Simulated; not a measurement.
# CaMn2P2 (P-3m1): equation of state, part 2 of 4

Aim: the bulk modulus of CaMn2P2 (P-3m1) from energies at several volumes around the relaxed one, with shape and atoms relaxed at each.

DFT PBE, scalar-relativistic, plane waves, PAW. Spin polarisation is switched off on purpose; where the compound carries moments, volume, stiffness and gap are then not the real material's.

### 3 At 1.020 of the relaxed volume

Contents of input.yaml:

```yaml
crystal:
  lattice:
    - [3.7793849751, 0.0, 0.0]
    - [-1.8896924876, 3.2730433992, 0.0]
    - [0.0, 0.0, 6.7540468316]
  atoms:
    - { symbol: Ca, position: [0.0, 0.0, 0.0] }
    - { symbol: Mn, position: [0.3333333333, 0.6666666667, 0.6201108352] }
    - { symbol: Mn, position: [0.6666666667, 0.3333333333, 0.3798891648] }
    - { symbol: P, position: [0.3333333333, 0.6666666667, 0.2922894904] }
    - { symbol: P, position: [0.6666666667, 0.3333333333, 0.7077105096] }
basis:
  ecutwfc: 420
  ecutrho_ratio: 4
kpoints:
  mp_grid: { grid: [12, 12, 6] }
hamiltonian:
  xc: pbe
scf:
  occupations: { method: gaussian, width: 0.05 }
output:
  forces: true
  stress: true
  eigenvalues: true
relax:
  f_tol: 0.01
  max_steps: 40
  cell: { stress_tol: 0.1, fix: [volume] }
```

Started as:

```bash
$ dft run input.yaml --threads 2 --pin off --max-ram 5120MiB --backend cpu --events-out ev --progress --plain --runs-dir out
```

Output:

```text
Warning: RAYON_NUM_THREADS=2 ignored (pool sized by the plan → 2); use --threads N
Engine: dft, x86_64-unknown-linux-gnu
Pseudopotentials: kind: paw
Pseudopotential: Ca, paw, valence charge 10, recommended cutoff 420 eV (normal), Ca.paw
Pseudopotential: Mn, paw, valence charge 15, recommended cutoff 420 eV (normal), Mn.paw
Pseudopotential: P, paw, valence charge 5, recommended cutoff 420 eV (normal), P.paw
Functional definition: PBE
  parameter kappa = 0.804
  parameter beta = 0.06672455060314922
  exchange = pbe_x(kappa = kappa, mu = beta*pi^2/3)
  correlation = pbe_c(beta = beta)
Crystal: 5 atoms, lattice volume = 83.548 Å³
Basis set: ecut = 420 eV, 1619 PW (Γ), exchange–correlation on 54×54×96 points (8 copies of the dense FFT grid, shifted against one another)
Bands: 30, of which v1, the nominal top of the filled ones, is band 25 counted from 1 (24 counted from 0)
Symmetry: 12 space group operations
Space group: P-3m1 (ITA 164), of the structure as read, at distance tolerance 4.4e-5 Å
k-points: 100 of 864
Non-local potential: Ca, projectors of the file, l = 0: 3, l = 1: 2, l = 2: 2
Non-local potential: Mn, projectors of the file, l = 0: 3, l = 1: 2, l = 2: 3, l = 3: 1
Non-local potential: P, projectors of the file, l = 0: 2, l = 1: 2, l = 2: 2
PAW form: soft (Blöchl's): semilocal exchange-correlation on the pseudo side does not see the compensation charge
PAW one-centre angular grid: Ca, 110 points (default); XC on 64 Gauss nodes
PAW one-centre angular grid: Mn, 590 points (default); XC on 64 Gauss nodes
PAW one-centre angular grid: P, 110 points (default); XC on 64 Gauss nodes
Initial density: superposition of atomic densities (neutral atoms: chi_scale 0, normalization atom), corrected by the library's trained network
Initial wavefunctions: pseudopotential atomic-orbital guess
Functional: x = pbe(κ = 0.804, μ = 0.2195149727645171), c = pbe(β = 0.06672455060314922)
SCF iter   1: F=—  HF=-11129.079623 eV  |F-HF|=—  |Δ(HF+E_count)|=         —  Δρ=5.45e-3  dr2=2.28e-2  ethr=1.77e-3  ⟨swp⟩=9.5  Hψ=15238  notcnv=0
preconditioner: auto → Kerker (q_TF=auto, 2.505 Å⁻¹)  [metal: Δε(μ)=0.001 eV  Ē_g=8.284 eV  σ=0.050 eV  W_gap=0.01  n_scr=22 (ndim 8)  ℏωp=23.0 eV  f_vac=0.000  D(μ)=7.94/eV (n_scr^D=98)]
SCF iter   2: F=—  HF=-11129.077386 eV  |F-HF|=—  |Δ(HF+E_count)|=   2.24e-3  Δρ=2.92e-3  dr2=7.47e-3  ethr=4.55e-5  ⟨swp⟩=2.0  Hψ=4710  notcnv=0  defer=12
SCF iter   3: F=—  HF=-11129.076335 eV  |F-HF|=—  |Δ(HF+E_count)|=   1.05e-3  Δρ=1.28e-3  dr2=3.09e-3  ethr=1.49e-5  ⟨swp⟩=2.0  Hψ=4490  notcnv=0  defer=14
SCF iter   4: F=—  HF=-11129.076100 eV  |F-HF|=—  |Δ(HF+E_count)|=   2.35e-4  Δρ=5.67e-4  dr2=9.34e-4  ethr=6.19e-6  ⟨swp⟩=1.0  Hψ=2954  notcnv=0  defer=14
SCF iter   5: F=—  HF=-11129.075984 eV  |F-HF|=—  |Δ(HF+E_count)|=   1.16e-4  Δρ=1.48e-4  dr2=2.61e-5  ethr=1.87e-6  ⟨swp⟩=2.0  Hψ=3583  notcnv=0  defer=13
SCF iter   6: F=—  HF=-11129.075993 eV  |F-HF|=—  |Δ(HF+E_count)|=   9.38e-6  Δρ=7.44e-5  dr2=4.70e-6  ethr=5.22e-8  ⟨swp⟩=2.0  Hψ=4057  notcnv=0  defer=13
SCF iter   7: F=—  HF=-11129.075994 eV  |F-HF|=—  |Δ(HF+E_count)|=   5.75e-7  Δρ=1.08e-5  dr2=1.04e-7  ethr=9.41e-9  ⟨swp⟩=2.0  Hψ=3916  notcnv=0  defer=14
SCF iter   8: F=-11129.075994 eV  HF=-11129.075994 eV  |F-HF|=1.71e-9  |Δ(HF+E_count)|=   6.01e-8  Δρ=3.15e-6  dr2=9.52e-9  ethr=2.00e-10  ⟨swp⟩=7.3  Hψ=13244  notcnv=0
SCF 1 converged in 8 iterations: F = -11129.075994 eV  dr2 = 9.52e-9
relax step   1: F+E_penalty+E_count = -11129.07599392 eV  Δ(F+E_penalty+E_count) = +0.000e0 eV  max|allowed force component| = 1.622e-1 eV/Å  Δτ_max = 0.0000 Å  P = -2.419 GPa  Ω = 83.548 Å³  fix = [volume]  reactions: volume -2.419 GPa  (8 SCF iters, dr2 threshold 1.00e-7 eV, accepted)
Initial density: handed on by an earlier stage of this run
Initial wavefunctions: those handed on with the density
iter 1 solved again at ethr=5.57e-6 eV; its pass at ethr=3.10e-3 eV (dr2=2.78e-3 eV) is discarded
SCF iter   1: F=—  HF=-11129.078076 eV  |F-HF|=—  |Δ(HF+E_count)|=         —  Δρ=1.19e-3  dr2=2.68e-3  ethr=5.57e-6  ⟨swp⟩=2.0  Hψ=16290  notcnv=0
preconditioner: auto → Kerker (q_TF=auto, 2.505 Å⁻¹)  [metal: Δε(μ)=0.000 eV  Ē_g=8.295 eV  σ=0.050 eV  W_gap=0.00  n_scr=22 (ndim 8)  ℏωp=23.0 eV  f_vac=0.000  D(μ)=8.10/eV (n_scr^D=110)]
SCF iter   2: F=—  HF=-11129.077885 eV  |F-HF|=—  |Δ(HF+E_count)|=   1.91e-4  Δρ=4.93e-4  dr2=6.90e-4  ethr=5.35e-6  ⟨swp⟩=1.1  Hψ=3010  notcnv=0
SCF iter   3: F=—  HF=-11129.077794 eV  |F-HF|=—  |Δ(HF+E_count)|=   9.09e-5  Δρ=1.32e-4  dr2=6.61e-5  ethr=1.38e-6  ⟨swp⟩=2.0  Hψ=3782  notcnv=0
SCF iter   4: F=—  HF=-11129.077787 eV  |F-HF|=—  |Δ(HF+E_count)|=   7.36e-6  Δρ=6.26e-5  dr2=3.24e-6  ethr=1.32e-7  ⟨swp⟩=2.0  Hψ=3745  notcnv=0
iter 5 did not close the SCF: its close was put off for the readings that it lacked (scf_convergence_deferred on its scf_iter line)
SCF iter   5: F=-11129.077786 eV  HF=-11129.077786 eV  |F-HF|=1.89e-7  |Δ(HF+E_count)|=   6.71e-7  Δρ=1.44e-5  dr2=2.97e-7  ethr=6.49e-9  ⟨swp⟩=2.0  Hψ=4191  notcnv=0
SCF iter   6: F=-11129.077786 eV  HF=-11129.077786 eV  |F-HF|=3.36e-8  |Δ(HF+E_count)|=   3.72e-8  Δρ=4.42e-6  dr2=5.67e-8  ethr=5.95e-10  ⟨swp⟩=4.3  Hψ=14125  notcnv=0
SCF 2 converged in 6 iterations: F = -11129.077786 eV  dr2 = 5.67e-8
relax step   2: F+E_penalty+E_count = -11129.07778581 eV  Δ(F+E_penalty+E_count) = -1.792e-3 eV  max|allowed force component| = 6.179e-2 eV/Å  Δτ_max = 0.0076 Å  P = -2.133 GPa  Ω = 83.548 Å³  energy of the carried Pulay correction = -2.025e-18 eV  fix = [volume]  reactions: volume -2.133 GPa  (6 SCF iters, dr2 threshold 5.00e-7 eV, accepted)
iter 1 solved again at ethr=2.43e-7 eV; its pass at ethr=3.10e-3 eV (dr2=1.22e-4 eV) is discarded
SCF iter   1: F=—  HF=-11129.078102 eV  |F-HF|=—  |Δ(HF+E_count)|=         —  Δρ=3.42e-4  dr2=1.38e-4  ethr=2.43e-7  ⟨swp⟩=3.0  Hψ=16273  notcnv=0
preconditioner: auto → Kerker (q_TF=auto, 2.505 Å⁻¹)  [metal: Δε(μ)=0.002 eV  Ē_g=8.306 eV  σ=0.050 eV  W_gap=0.02  n_scr=22 (ndim 8)  ℏωp=23.0 eV  f_vac=0.000  D(μ)=8.13/eV (n_scr^D=110)]
SCF iter   2: F=—  HF=-11129.078092 eV  |F-HF|=—  |Δ(HF+E_count)|=   9.58e-6  Δρ=1.60e-4  dr2=3.57e-5  ethr=2.43e-7  ⟨swp⟩=1.1  Hψ=3012  notcnv=0
SCF iter   3: F=—  HF=-11129.078086 eV  |F-HF|=—  |Δ(HF+E_count)|=   5.80e-6  Δρ=3.20e-5  dr2=2.37e-6  ethr=7.14e-8  ⟨swp⟩=2.2  Hψ=3801  notcnv=0
iter 4 did not close the SCF: its close was put off for the readings that it lacked (scf_convergence_deferred on its scf_iter line)
SCF iter   4: F=-11129.078086 eV  HF=-11129.078086 eV  |F-HF|=4.51e-8  |Δ(HF+E_count)|=   2.84e-7  Δρ=1.28e-5  dr2=1.22e-7  ethr=4.73e-9  ⟨swp⟩=2.0  Hψ=3624  notcnv=0
iter 5 did not close the SCF: its close was put off for the readings that it lacked (scf_convergence_deferred on its scf_iter line)
SCF iter   5: F=-11129.078086 eV  HF=-11129.078086 eV  |F-HF|=1.10e-8  |Δ(HF+E_count)|=   7.18e-9  Δρ=4.22e-6  dr2=1.82e-8  ethr=2.43e-10  ⟨swp⟩=2.0  Hψ=4301  notcnv=0
SCF iter   6: F=-11129.078086 eV  HF=-11129.078086 eV  |F-HF|=1.62e-10  |Δ(HF+E_count)|=  7.71e-10  Δρ=1.25e-6  dr2=1.40e-9  ethr=3.63e-11  ⟨swp⟩=3.5  Hψ=11804  notcnv=0
SCF 3 converged in 6 iterations: F = -11129.078086 eV  dr2 = 1.40e-9
relax step   3: F+E_penalty+E_count = -11129.07808616 eV  Δ(F+E_penalty+E_count) = -3.004e-4 eV  max|allowed force component| = 7.338e-3 eV/Å  Δτ_max = 0.0035 Å  P = -2.023 GPa  Ω = 83.548 Å³  fix = [volume]  reactions: volume -2.023 GPa  (6 SCF iters, dr2 threshold 2.39e-7 eV, accepted)
Initial wavefunctions: pseudopotential atomic-orbital guess (no wavefunctions were taken with the density)
iter 1 solved again at ethr=3.38e-6 eV; its pass at ethr=3.10e-3 eV (dr2=1.69e-3 eV) is discarded
SCF iter   1: F=—  HF=-11129.078077 eV  |F-HF|=—  |Δ(HF+E_count)|=         —  Δρ=3.38e-6  dr2=5.93e-9  ethr=3.38e-6  ⟨swp⟩=3.0  Hψ=22199  notcnv=0
eigensolver tolerance schedule: the retry pair's looser diagonalisation over-reported the residual by 284917.06 of it (diagonalisation noise at an unbounded share of the residual, at the tolerance the schedule requests for it); recorded, not acted on — ethr = c·dr2/N_el stays at c = 1.0e-1
preconditioner: auto → Kerker (q_TF=auto, 2.505 Å⁻¹)  [metal: Δε(μ)=0.002 eV  Ē_g=8.306 eV  σ=0.050 eV  W_gap=0.02  n_scr=22 (ndim 8)  ℏωp=23.0 eV  f_vac=0.000  D(μ)=8.12/eV (n_scr^D=110)]
SCF iter   2: F=—  HF=-11129.078085 eV  |F-HF|=—  |Δ(HF+E_count)|=   8.35e-6  Δρ=1.71e-6  dr2=1.08e-9  ethr=1.19e-11  ⟨swp⟩=4.1  Hψ=9298  notcnv=0
SCF iter   3: F=—  HF=-11129.078085 eV  |F-HF|=—  |Δ(HF+E_count)|=  3.57e-10  Δρ=1.04e-6  dr2=5.38e-10  ethr=2.16e-12  ⟨swp⟩=1.1  Hψ=3021  notcnv=0
iter 4 did not close the SCF: its close was put off for the readings that it lacked (scf_convergence_deferred on its scf_iter line)
SCF iter   4: F=-11129.078085 eV  HF=-11129.078085 eV  |F-HF|=1.82e-11  |Δ(HF+E_count)|=  2.84e-10  Δρ=1.96e-7  dr2=5.63e-11  ethr=1.08e-12  ⟨swp⟩=2.0  Hψ=4162  notcnv=0
iter 5 did not close the SCF: its close was put off for the readings that it lacked (scf_convergence_deferred on its scf_iter line)
SCF iter   5: F=-11129.078085 eV  HF=-11129.078085 eV  |F-HF|=5.46e-12  |Δ(HF+E_count)|=  1.82e-12  Δρ=1.92e-7  dr2=1.96e-11  ethr=1.00e-12  ⟨swp⟩=1.0  Hψ=3004  notcnv=0
iter 6 did not close the SCF: its close was put off for the readings that it lacked (scf_convergence_deferred on its scf_iter line)
SCF iter   6: F=-11129.078085 eV  HF=-11129.078085 eV  |F-HF|=3.64e-12  |Δ(HF+E_count)|=  1.82e-12  Δρ=8.31e-8  dr2=5.03e-12  ethr=1.00e-12  ⟨swp⟩=1.0  Hψ=3004  notcnv=0
iter 7 did not close the SCF: its close was put off for the readings that it lacked (scf_convergence_deferred on its scf_iter line)
SCF iter   7: F=-11129.078085 eV  HF=-11129.078085 eV  |F-HF|=3.64e-12  |Δ(HF+E_count)|=    0.00e0  Δρ=4.61e-8  dr2=1.28e-12  ethr=1.00e-12  ⟨swp⟩=1.1  Hψ=3006  notcnv=0
SCF iter   8: F=-11129.078085 eV  HF=-11129.078085 eV  |F-HF|=0.00e0  |Δ(HF+E_count)|=  1.82e-12  Δρ=1.76e-8  dr2=2.42e-13  ethr=1.00e-12  ⟨swp⟩=3.4  Hψ=10561  notcnv=0
SCF 4 converged in 8 iterations: F = -11129.078085 eV  dr2 = 2.42e-13
relax step   4: F+E_penalty+E_count = -11129.07808492 eV  Δ(F+E_penalty+E_count) = +1.244e-6 eV  max|allowed force component| = 7.336e-3 eV/Å  Δτ_max = 0.0000 Å  P = -2.023 GPa  Ω = 83.548 Å³  fix = [volume]  reactions: volume -2.023 GPa  stress off target by 5.29e-2 GPa on what of the cell is left free  SCF on the basis re-selected at this cell (its energy is not comparable with the rows above)  (8 SCF iters)
basis re-selected at this cell: Δ(F+E_penalty+E_count) = +1.244e-6 eV, ΔP = +0.000 GPa vs the last step (what re-selecting the basis moved, of the pressure what is left beyond the Pulay correction that the steps carried, after the strain that the cell walked since its last selection, with what the two solves' SCF thresholds leave and, on support functions, any second-order correction that the steps lacked; it is no measure of the basis error at this ecutwfc). This SCF's stress stands 5.29e-2 GPa from its target on what of the cell is left free (relax.cell.stress_tol is 1.00e-1 GPa) and its largest allowed force component is 7.34e-3 eV/Å (relax.f_tol is 1.00e-2 eV/Å): within both
SCF converged after 8 iterations
Free energy (F): -11129.078085 eV
Harris-Foulkes:  -11129.078085 eV  (|F-HF|=0.00e0)
Internal energy: -11129.067929 eV  (E = F + TS)
E sigma→0 (E₀):  -11129.073007 eV
Entropy (-TS):   -0.010155 eV (-2.031 meV/atom)
Fermi energy:    11.104902 eV
--- Per-component energies (eV) ---
  E_band       = -638.539368
  E_kinetic    = 1043.499538
  E_local      = -6220.037536  (includes V_loc(G=0)·N_el)
  E_nonlocal   = 609.116928
  E_hartree    = 2597.577691
  E_xc         = -492.992357
  E_vxc        = -591.051177  (∫ρ·V_xc dr)
  E_paw        = -4595.372268  (= ΣΔE_a)
  E_vpaw       = -675.222447  (= ΣTr[D̂ρ^β])
  E_aug_tail   = -0.000020  (compensation charges beyond the density's cutoff)
  E_ewald      = -4070.859905
  E_smearing   = -0.010155  (= −TS)
  E_closure    = 0.000000  (closes the sum)
  Σ components = -11129.078085   (vs F -11129.078085, Δ=0.00e0)
--- Forces (eV/Å), atoms counted from 1 ---
  atom   1  Ca    -0.00000000     0.00000000     0.00000000
  atom   2  Mn    -0.00000000    -0.00000000     0.00246007
  atom   3  Mn     0.00000000     0.00000000    -0.00246007
  atom   4  P      0.00000000     0.00000000     0.00733559
  atom   5  P     -0.00000000    -0.00000000    -0.00733559
  max |Σ_I F_I| component: 2.78e-17 eV/Å
--- Stress (GPa, compression-positive) ---
       -1.996098       0.000000       0.000000
        0.000000      -1.996098      -0.000000
        0.000000      -0.000000      -2.075439
  P = ⅓ Tr σ = -2.0225 GPa (-20.225 kbar)
--- Band table (eV; the first three rows and the last of 100) ---
  k-point 0: bands = ["-67.7667", "-67.7402", "-36.6462", "-36.6462", "-36.5781", "-36.5781", "-36.4443", "-36.3695", "-29.4352", "-10.4875", "-10.4309", "-10.4309", "-0.9391", "0.4968", "6.0625", "7.5504", "7.5504", "7.6438", "7.7533", "7.7533", "9.9944", "9.9944", "10.7795", "11.3067", "11.3067", "13.2407", "13.2922", "13.2922", "14.4441", "14.6818"]
  k-point 1: bands = ["-67.7667", "-67.7402", "-36.6462", "-36.6462", "-36.5781", "-36.5781", "-36.4443", "-36.3695", "-29.4352", "-10.4878", "-10.4309", "-10.4309", "-0.8905", "0.4195", "6.1521", "7.5250", "7.5250", "7.6100", "7.7779", "7.7779", "10.0238", "10.0238", "10.7963", "11.2741", "11.2741", "12.8882", "13.2878", "13.2878", "14.4543", "14.4543"]
  k-point 2: bands = ["-67.7667", "-67.7402", "-36.6462", "-36.6462", "-36.5781", "-36.5781", "-36.4443", "-36.3696", "-29.4352", "-10.4885", "-10.4309", "-10.4309", "-0.7744", "0.2476", "6.3492", "7.4851", "7.4851", "7.5218", "7.8164", "7.8164", "10.0856", "10.0856", "10.8477", "11.2081", "11.2081", "12.4119", "13.2720", "13.2720", "14.2202", "14.2202"]
  k-point 99: bands = ["-67.7533", "-67.7533", "-36.6627", "-36.6291", "-36.6291", "-36.5698", "-36.3942", "-36.3942", "-29.4166", "-10.5609", "-10.5609", "-10.4361", "0.8403", "0.8403", "6.4803", "6.4803", "7.1222", "7.1364", "8.2087", "8.2087", "9.3288", "9.5242", "10.3422", "10.3422", "10.4885", "11.2121", "11.2121", "12.3237", "12.3237", "13.1130"]
--- Relaxed structure (3 steps of the walk, 3 accepted, 1 SCFs on fresh bases) ---
  F+E_penalty+E_count = -11129.07808492 eV   max|allowed force component| = 7.336e-3 eV/Å   (the final SCF, on the basis selected at the relaxed cell)
  cell:  # Å, volume = 83.5482 Å³
    - [3.775451277641607, 2.8837405134346312e-11, 2.220008819682151e-34]
    - [-1.8877256388457773, 3.2696367171736287, -2.418101282561339e-33]
    - [3.967323687496967e-34, -4.76078842499636e-33, 6.768128442623402]
  atoms:
    - { symbol: Ca, position: [3.4376147083912094e-35, 3.138249365300465e-35, 2.0590230357872116e-84] }
    - { symbol: Mn, position: [0.3333333333333333, 0.6666666666666666, 0.6195176194539835] }
    - { symbol: Mn, position: [0.6666666666666667, 0.33333333333333337, 0.3804823805460166] }
    - { symbol: P, position: [0.3333333333333333, 0.6666666666666666, 0.29393466625035075] }
    - { symbol: P, position: [0.6666666666666667, 0.33333333333333337, 0.7060653337496494] }
```

Wall time 32 s (2 threads of AMD EPYC 7R43 (Zen 3), shared host); peak memory 0.59 GiB.

Step by step:

| step | energy from step 1 (meV/atom) | largest force component (eV/Å) | pressure (GPa) | volume (Å³/atom) |
| --- | --- | --- | --- | --- |
| 1 | 0.0 | 0.162 | -2.42 | 16.710 |
| 2 | -0.4 | 0.062 | -2.13 | 16.710 |
| 3 | -0.4 | 0.007 | -2.02 | 16.710 |
| 4 | -0.4 | 0.007 | -2.02 | 16.710 |

Step 1 is the start. Step 4 repeats the geometry before it on a plane-wave basis chosen anew for the final cell, which leaves the energy as it was.

Result: volume 16.710 Å³/atom, pressure -2.02 GPa, metallic.

(Part 2 of 4 ends here.)
